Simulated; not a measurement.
**TlI: stable or not**

The cell was found from a structure generator's guess, not taken from experiment.

All numbers below come from an electronic-structure code, DFT PBE, scalar-relativistic, plane waves, PAW. Cutoff 420 eV, Γ-centred 6×6×6 mesh (2-atom cell), Gaussian smearing of 0.02 eV, no spin polarisation.

```cif
data_structure
_symmetry_space_group_name_H-M 'P-6m2'
_symmetry_Int_Tables_number 187
_cell_length_a 4.8226
_cell_length_b 4.8226
_cell_length_c 4.4843
_cell_angle_alpha 90.000
_cell_angle_beta 90.000
_cell_angle_gamma 120.000
_cell_volume 90.32
loop_
_atom_site_label
_atom_site_type_symbol
_atom_site_symmetry_multiplicity
_atom_site_Wyckoff_symbol
_atom_site_fract_x
_atom_site_fract_y
_atom_site_fract_z
_atom_site_occupancy
Tl1 Tl 1 a 0.00000 0.00000 0.00000 1
I1 I 1 d 0.33333 0.66667 0.50000 1
```

Formation energies are uncorrected and refer to the elements' standard structures at the same level.

Question: These tests were run: energy against the elements; random kick, then relaxation without symmetry; phonons on a 2×2×2 q mesh; elastic tensor. What do they show?

Answer:

```csv
test,result
energy against the elements,−0.652 eV/atom
"random kick, then relaxation without symmetry",returns
phonons on a 2×2×2 q mesh,no imaginary mode on the mesh
elastic tensor,least eigenvalue 2 GPa
```

It fails none of these tests. Other phases of the system weren't compared here, so this isn't yet thermodynamic stability.

These runs have no spin–orbit coupling, which can matter for I and Tl. The reference form of I is held partly by dispersion forces, which this level lacks. The kick test ran on a coarse mesh. The run for the phonons used a 6×6×6 k mesh. The run for the elastic tensor used a 6×6×6 k mesh.

Wall times, where recorded: PBE single point (2 atoms), 3.4 s; PBE cell relaxation (2 runs, 2 atoms), 12 to 52 s each; PBE elastic-constant run (2 atoms), 2.9 min; PBE phonon run, 4.3 min. They ran on one thread of Arm Neoverse V1. Launch command: `dft run input.yaml --threads 1 --pin off --max-ram 2048MiB --backend cpu --events-out ev --progress --plain --runs-dir out`. Each time covers all that its run computed. The hosts were shared, and the program was a development build.
